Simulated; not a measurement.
Computed with an electronic-structure code, DFT PBE, scalar-relativistic, plane waves, PAW. The screen uses 420 eV, coarse Γ-centred meshes (up to 0.6 Å⁻¹ on the start cell), Gaussian smearing of 0.2 eV, tolerances of 0.08 eV/Å and 0.8 GPa and 16 steps at most, with the symmetry of each start kept. No spin polarisation. Energies are free energies per atom, good to about 0.1 eV/atom between metallic cells, end volumes are rough, and groups of ends are read at 0.1 Å.

Two trial cells of TiRu4, not yet relaxed:

A.

```xyz
5
Lattice="2.7929 0.0000 0.0000 -1.3964 2.4187 0.0000 0.0000 0.0000 8.9804" Properties=species:S:1:pos:R:3 pbc="T T T"
Ti    0.0000    0.0000    0.0000
Ru    0.0000    1.6125    7.7757
Ru    0.0000    1.6125    3.3838
Ru    1.3964    0.8062    1.2047
Ru    1.3964    0.8062    5.5966
```

B.

```xyz
5
Lattice="3.7703 0.0000 0.0000 -1.8851 3.2651 0.0000 0.0000 0.0000 6.5349" Properties=species:S:1:pos:R:3 pbc="T T T"
Ti    0.0000    0.0000    3.2675
Ru    0.0000    2.1768    2.0848
Ru    1.8851    1.0884    2.0848
Ru    1.8851    1.0884    4.4501
Ru    0.0000    2.1768    4.4501
```

Problem. Does the order of the two change on relaxation?

Solution. As given, B is lower by 0.40 eV/atom. Relaxed, A is lower by 0.39 eV/atom, so the order turns round. A goes from P-3m1 at 12.1 Å³/atom to P-3m1 at 14.3 Å³/atom and gains 2.44 eV/atom. B goes from P6/mmm at 16.1 Å³/atom to P6/mmm at 16.6 Å³/atom and gains 1.65 eV/atom. The closest pair in A goes from Ti–Ru at 2.01 Å to Ru–Ru at 2.60 Å. The closest pair in B goes from Ru–Ru at 2.18 Å to Ru–Ru at 2.30 Å. At the end: counting all near atoms (those within 1.25 times the shortest distance at each site), A has Ti 12, Ru 12 and B has Ti 12, Ru 4.

Cost: of two of the runs behind this (PBE cell relaxation; inputs of 5 atoms), the shorter took 23 s of wall time and the longer 29 s, on one thread of Intel Xeon Platinum 8488C (Sapphire Rapids). Launch command: `dft run input.yaml --threads 1 --pin off --max-ram 2560MiB --backend cpu --events-out ev --progress --plain --runs-dir out`. The hosts were shared, and the program was a development build.
